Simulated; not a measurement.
Theory: DFT PBE, scalar-relativistic, plane waves, PAW, and for the lanthanide a 4f-in-core norm-conserving potential. Settings: cutoff 770 eV, Γ-centred meshes spaced at most about 0.3 Å⁻¹, and about 0.25 Å⁻¹ or finer for metals (2π included), Gaussian smearing. No spin polarisation.

All energies are static (0 K, no zero-point motion).

Question: Order these relaxed structures of SrErAs3 by energy, lowest first, with the energy over the lowest of them.
A.

```xyz
5
Lattice="3.1840 1.8383 4.2369 -3.1840 1.8383 4.2369 0.0000 -3.6766 4.2369" Properties=species:S:1:pos:R:3 pbc="T T T"
Sr    0.0000    0.0000    6.3554
Er    0.0000    0.0000    0.0000
As    0.0000   -1.8383    2.1185
As    1.5920    0.9191    2.1185
As   -1.5920    0.9191    2.1185
```

B.

```xyz
5
Lattice="5.3559 0.0000 0.0000 0.0000 5.3559 0.0000 0.0000 0.0000 5.3559" Properties=species:S:1:pos:R:3 pbc="T T T"
Sr    2.6779    2.6779    2.6779
Er    0.0000    0.0000    0.0000
As    2.6779    0.0000    0.0000
As    0.0000    2.6779    0.0000
As    0.0000    0.0000    2.6779
```

Answer: A (0 meV/atom), B (259 meV/atom). Forms: A R-3m; B cubic perovskite type, Pm-3m. Counting As atoms around Er and Sr (those within 1.25 times the shortest such distance or 1.15 times the sum of covalent radii, 1.27 where that leaves under three; the shortest distance is added where it exceeds 1.18 times the sum of covalent radii): A has Sr 6, Er 6; B has Sr 12 from 3.8 Å, Er 6. Both come from invented guesses.

Cells relaxed within their symmetry can be saddle points. Some types were kept out of the candidates beforehand, so the set may lack a known form.

The lanthanide is trivalent by construction, without f bands, f moments or other valences.
